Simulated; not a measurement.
## Pressure against volume in RhCl₄

It was reached by relaxing an invented guess, and it needn't be the stable form of this composition.

Method: DFT PBE, scalar-relativistic, plane waves, PAW. Plane waves to 420 eV, a 6×6×10 mesh through Γ for the 5-atom cell and 0.10 eV Gaussian smearing; collinear spin.

```
CELL_PARAMETERS angstrom
4.18844 -4.86828 0.00000
4.18844 4.86828 0.00000
0.00000 0.00000 3.44906
ATOMIC_POSITIONS crystal
Rh 0.00000 0.00000 0.00000
Cl 0.83430 0.16570 0.50000
Cl 0.16570 0.83430 0.50000
Cl 0.27249 0.27249 0.00000
Cl 0.72751 0.72751 0.00000
```

The cell was set to several volumes, with shape and atoms relaxed at each where symmetry leaves them free. Pressure is positive in compression, and energies count from the lowest row. No row has a gap on its mesh.

| row | V (Å³/atom) | P (GPa) | ΔE (meV/atom) | largest moment (μB) |
| --- | --- | --- | --- | --- |
| 1 | 24.755 | 0.63 | 5.5 | 0.16 |
| 2 | 25.599 | ? | ? | ? |
| 3 | 26.443 | 0.25 | 1.1 | 0.18 |
| 4 | 27.287 | 0.12 | 0.2 | 0.18 |
| 5 | 28.131 | 0.01 | 0.0 | 0.18 |
| 6 | 28.975 | -0.05 | 0.1 | 0.18 |
| 7 | 29.819 | -0.08 | 0.5 | 0.18 |
| 8 | 30.944 | -0.11 | 1.2 | 0.18 |

**Question.** Find B = −V·ΔP/ΔV from rows 4 and 6 and from rows 1 and 3, and from the two its slope B′ and its value B0 at zero pressure.

**Answer.** Rows 4 and 6 give −(27.287 + 28.975)/2 × (-0.05 − (0.12))/(28.975 − 27.287) = 2.8 GPa at a mean pressure of 0.03 GPa. Rows 1 and 3 give −(24.755 + 26.443)/2 × (0.25 − (0.63))/(26.443 − 24.755) = 5.8 GPa at a mean pressure of 0.44 GPa. So B′ = (5.8 − 2.8)/(0.44 − (0.03)) = 7.32 and B0 = 2.8 − 7.32 × (0.03) = 2.6 GPa. A third-order Birch–Murnaghan fit to all the energies gives B0 = 2.4 GPa and B′ = 13.3.

**Question.** Estimate the pressure and energy of row 2.

**Answer.** From row 5, V0 = 28.131 × (1 + (0.01)/2.6) = 28.239 Å³/atom. Murnaghan's form P = (B0/B′)·[(V0/V)^B′ − 1] gives (2.6/7.32) × [(28.239/25.599)^7.32 − 1] = 0.37 GPa; the computed pressure is 0.44 GPa, so the estimate is off by -0.07 GPa. The work of compression from row 3, with the mean of the two pressures, gives ΔE = 1.1 + (0.37 + 0.25)/2 × (26.443 − 25.599)/160.2 × 1000 = 2.7 meV/atom (1 eV/Å³ = 160.2 GPa); the computed value is 2.7 meV/atom. Its largest moment is 0.17 μB.

Weakly bound directions are ill-defined at this level, which has no dispersion term. Another magnetic order may lie lower. All volumes keep the k mesh of the relaxed cell. Symmetry constrained the relaxation, so the result can be a saddle point.

Wall times with 5 atoms in the input, where recorded: PBE cell relaxation (2 runs), 11 to 45 s each; PBE fixed-volume relaxation (7 runs), 83 s to 1.8 min each. They ran on one thread of Intel Xeon 6975P-C (Granite Rapids). Launch command: `dft run input.yaml --threads 1 --pin off --max-ram 2560MiB --backend cpu --events-out ev --progress --plain --runs-dir out`. This isn't a like-for-like benchmark. The hosts were shared, so the times are rough. The program was a development build.
